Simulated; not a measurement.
Mg2Si built on the antifluorite prototype, relaxed with r2SCAN in a PAW code. Space group Fm-3m (No. 225), cubic; conventional cell a = 6.338 Å, 21.22 Å³ an atom. Around Si lie 8 Mg at 2.74 Å; around Mg lie 4 Si at 2.74 Å.

The axes x, y and z are those of this cell:
```xyz
3
Lattice="0.0000 3.1690 3.1690 3.1690 0.0000 3.1690 3.1690 3.1690 0.0000" Properties=species:S:1:pos:R:3 pbc="T T T"
Si    0.0000    0.0000    0.0000
Mg    1.5845    1.5845    1.5845
Mg    4.7534    4.7534    4.7534
```

Unstrained: r2SCAN gives an indirect gap of 0.445 eV, from Γ to X; the least direct gap is 2.481 eV at X. The HSE06 gap is indirect, 0.562 eV (Γ to X), below the direct gap of 2.538 eV at Γ. Meshes: r2SCAN 8×8×8, HSE06 6×6×6. Strains are changes of length per length, and xy shears are angles. After each strain the atoms were relaxed again with r2SCAN within the symmetry that the strain leaves, so tilts or polar shifts that break it weren't tested; points keep the names that they have in the unstrained zone. Calculated for a static, non-magnetic cell.

Question: Apply uniaxial +1.79 % along x, other directions held. How far does the gap move, against the unstrained cell?

Answer: r2SCAN: the gap goes from 0.445 to 0.410 eV (-0.035 eV); with r2SCAN the top three valence levels at Γ, degenerate before, become 2+1 from the top over 83 meV. HSE06: the gap goes from 0.562 to 0.527 eV (-0.035 eV). The r2SCAN energy rises by 2.6 meV an atom.

Question: Apply xy shear, engineering strain (angle) +0.52 %. How far does the gap move, against the unstrained cell?

Answer: r2SCAN: the gap goes from 0.445 to 0.427 eV (-0.018 eV); with r2SCAN the top three valence levels at Γ, degenerate before, become 1+1+1 from the top over 29 meV. HSE06: the gap goes from 0.562 to 0.545 eV (-0.017 eV). The r2SCAN energy rises by 0.1 meV an atom.

Question: Estimate what uniaxial -4.17 % along z, other directions held does to the gap.

Answer: r2SCAN: the gap goes from 0.445 to 0.142 eV (-0.303 eV); so small a gap is at the limit of these settings; with r2SCAN the top three valence levels at Γ, degenerate before, become 1+2 from the top over 189 meV. HSE06: the gap goes from 0.562 to 0.264 eV (-0.298 eV). The r2SCAN energy rises by 15.6 meV an atom.

The meshes of the hybrids are coarse, so their gaps aren't converged to the digits shown.

The splittings at Γ are without spin-orbit coupling, which regroups them where it is of like size or larger.

Wall-clock times with 3 atoms in the input: r2SCAN single point (4 runs), 3.1 to 6.3 s each; HSE06 single point (4 runs), 34 to 83 s each. They ran on 2 to 4 threads (processor not recorded). Each time covers all that its run computed. The program was a development build.
